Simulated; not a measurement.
**Two states of LuNiO2**

```
Lu Ni O
1.0
     1.43932    2.51707   -0.01505
    -1.51383    2.56008    0.01178
    -0.01980   -1.69553    5.09799
Lu Ni O
1 1 2
Direct
  0.50359 0.54915 0.53600
  0.03336 0.97901 0.00548
  0.27523 0.31157 0.79409
  0.74498 0.72698 0.18653
```

Method: r2SCAN, with U_eff = 5.28 eV on Ni d, U_eff = 5.78 eV on O p (all-electron-ortho-atomic projectors); PAW, plane waves to 500 eV, 7×7×4 (shifted by 0, 0.5, 0 steps) mesh, fermi-dirac occupations (width 0.0255 eV), atoms fixed.

State A: Ni2 up (collinear spin). State B: no moments (no spin polarisation).

Compare the two self-consistent states.

State A is lower by 659.3 meV an atom at zero smearing.

| state | free energy (meV/atom) | largest moment in a small sphere (μB) | net moment (μB/cell) | gap on mesh (eV) | pressure (GPa) | largest force (eV/Å) |
| --- | --- | --- | --- | --- | --- | --- |
| A | 0.0 | 1.73 | 2.76 | metal | 50.2 | 4.61 |
| B | 659.1 | 0.00 | 0.00 | metal | 46.5 | 4.72 |

Origin: a cell with some sites substituted, so it need not be a known compound. Caveats: another magnetic order, which this cell may not hold, can open a gap; the k mesh is coarse if the cell is a metal; atoms or cell far from equilibrium; odd electron count without spin polarisation, so a magnetic state may lie lower.

Time and hardware: of two timed runs behind this (inputs of 4 atoms), the shorter needed 1.9 min of wall time and the longer 3.9 min, on one thread (processor not recorded). The program was a development build.
